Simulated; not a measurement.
The system is MnCl2.

```
Mn Cl
1.0
     3.16372    3.16372    6.32745
     3.16372   -3.16372    0.00000
     3.16372    3.16372    0.00000
Mn Cl
2 4
Cartesian
  0.0000 0.0000 0.0000
  3.1637 0.0000 3.1637
  1.5819 1.5819 1.5819
  4.7456 1.5819 4.7456
  4.7456 4.7456 4.7456
  4.7456 1.5819 1.5819
```

The cell comes from a database or a generator and needn't be the stable form of this composition.

The cell isn't the ideal one: another cell of the same crystal, with 6 atoms.

Base run:

```yaml
Program: an electronic-structure code
Functional: PBEsol
Potentials_or_basis: built-in PAW
Cutoff: 420 eV
Density_cutoff: 1680 eV
k_mesh: 5 × 5 × 5
Occupations: gaussian, width 0.05 eV
Spin: collinear spin, antiferromagnetic start
Starting_moments: "[4.0, -4.0, 0.0, 0.0, 0.0, 0.0] μB"
```

Its results: band gap on the k mesh 1.86 eV; pressure -2.4 GPa; net moment 0.00 μB per cell; site moments Mn +4.48, -4.48; Cl +0.00, -0.00 μB.

Q: The run is repeated on the same cell with these changes: functional from PBEsol to r2SCAN; cutoff from 420 eV to 500 eV; density cutoff from 1680 eV to 2000 eV; hubbard terms from none to Mn d U = 7 eV; hubbard projectors from none to ortho-atomic (the default). What comes out?

A: Band gap on the k mesh 3.66 eV; pressure 3.1 GPa; net moment 0.00 μB per cell; site moments Mn +4.72, -4.72; Cl -0.00, +0.00 μB.

Several settings changed at once, so the effect can't be laid on one alone.

Caveats: odd divisions of the mesh miss points on the zone boundary, where band edges often lie, so the gap on the mesh can be too wide; the PAW data sets come from PBE, with cores solved anew for the run's functional, which leaves a small shift of forces and pressure; the magnetic or orbital state may not be the lowest (some runs).

A k mesh can miss the band edges.

Not every run made on this cell is shown here.

Wall times with 6 atoms in the input: PBEsol single point, 6.3 s; r2SCAN+U single point, 21 s. They ran on 2 threads of Arm Neoverse V1. Launch command: `dft run input.yaml --threads 2 --pin off --max-ram 5632MiB --backend cpu --events-out ev --progress --plain --runs-dir out`. This isn't a like-for-like benchmark. The hosts were shared with other jobs. The program was a development build.
